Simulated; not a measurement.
**What relativity does to Sn2Ir**

```yaml
crystal:
  lattice:
    - [0.00000, 3.21747, 3.21747]
    - [3.21747, 0.00000, 3.21747]
    - [3.21747, 3.21747, 0.00000]
  atoms:
    - { symbol: Sn, position: [0.25000, 0.25000, 0.25000] }
    - { symbol: Sn, position: [0.75000, 0.75000, 0.75000] }
    - { symbol: Ir, position: [0.00000, 0.00000, 0.00000] }
```

The cell comes from a relaxation on PAW files under the same functional, begun from a database entry that needn't be the ground state.

All-electron LAPW under PBE, with a Γ-centred 10×10×10 k mesh, Fermi–Dirac smearing of 0.05 eV, no spin polarisation. The basis error target is 0.5 meV/atom. The same cell is solved at each level of relativity (Schrödinger's equation, the scalar-relativistic one, Dirac's), and each level may then relax the cell.

The elements are taken as Ir fcc, Sn alpha-Sn, each relaxed on PAW files under the same functional and computed by the same method as the compound; zero-point and thermal terms are left out. Formation energies keep the scalar-relativistic cells of compound and elements, so at the other levels neither side is at rest.

| level | P at the cell (GPa) | gap (eV) | ΔE(formation) at the fixed cells (eV/atom) | relaxed V (Å³/atom) |
| --- | --- | --- | --- | --- |
| scalar-relativistic | -0.07 | 0.00 | ? | 22.19 |
| non-relativistic | 5.61 | 0.00 | -0.555 | ? |
| with spin–orbit coupling | -0.17 | 0.00 | -0.254 | – |

Task: Fill in "ΔE(formation) at the fixed cells (eV/atom)" for the row "scalar-relativistic".

Result: -0.268.

Task: What belongs in the row "non-relativistic", column "relaxed V (Å³/atom)"?

Result: 23.31.

Task: Does scalar relativity shrink or swell this crystal?

Result: It shrinks it by 4.8 % in volume against the non-relativistic cell.

Task: How do the Löwdin populations move when relativity is switched off?

Result: Sn 5s 1.45 → 1.35, Sn 5p 2.50 → 2.60, Ir 6s 0.73 → 0.57, Ir 5d 8.25 → 8.44 electrons an atom. The projections hold only the shells that the free atoms fill, so charge of other character is partly counted to these shells and partly left out.

Time and hardware: 5 timed runs behind this (inputs of 3 atoms) took 36 s to 6.9 min of wall time each (median 51 s), on 2 threads of Arm Neoverse V2. Launch command: `dft run input.yaml --threads 2 --pin off --max-ram 6144MiB --backend cpu --events-out ev --progress --plain --runs-dir out`. The hosts were shared, and the program was a development build.
